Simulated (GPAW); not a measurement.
**GaF in GPAW: the effect of exact-exchange share**

GaF:

```
Ga F
1.0
     0.00000    2.57696    2.57696
     2.57696    0.00000    2.57696
     2.57696    2.57696    0.00000
Ga F
1 1
Cartesian
  1.2885 1.2885 1.2885
  0.0000 0.0000 0.0000
```

The cell was built by a generator and needn't be a form met in nature.

Alike in all runs:

```yaml
Program: GPAW 26.7.0
Task: single point
Potentials_or_basis: GPAW PAW data sets (gpaw-data 1.2.1)
Cutoff: 600 eV
Basis: pw
k_mesh: 3 × 3 × 3
Occupations: fermi-dirac, width 0.05 eV
Spin: no spin polarisation
```

```tsv
exact-exchange share	functional	gap on the mesh (eV)
0.1	PBEh(alpha)	?
0.2	PBEh(alpha)	3.83
0.25	PBE0	4.13
0.35	PBEh(alpha)	4.74
0.5	PBEh(alpha)	5.65
```

Question: What does the run with exact-exchange share 0.1 give?

Answer: gap on the mesh 3.24 eV.

Worked out: A straight line through the other rows of the gap on the mesh, of slope 6.07 eV per unit of exact-exchange share, extrapolates to 3.22 eV, against the run's 3.24.

Caveats: all runs use coarse meshes; exact exchange converges slowly with the k mesh, and this mesh is small; an odd mesh through Γ misses points on the zone boundary, where band edges often lie.

Wall-clock times with 2 atoms in the input: PBE0 single point, 73 s; PBEh(alpha) single point (4 runs), 53 s to 1.7 min each. They ran on 4 MPI ranks of Arm Neoverse V2. This isn't a like-for-like benchmark. The hosts were shared with other jobs.
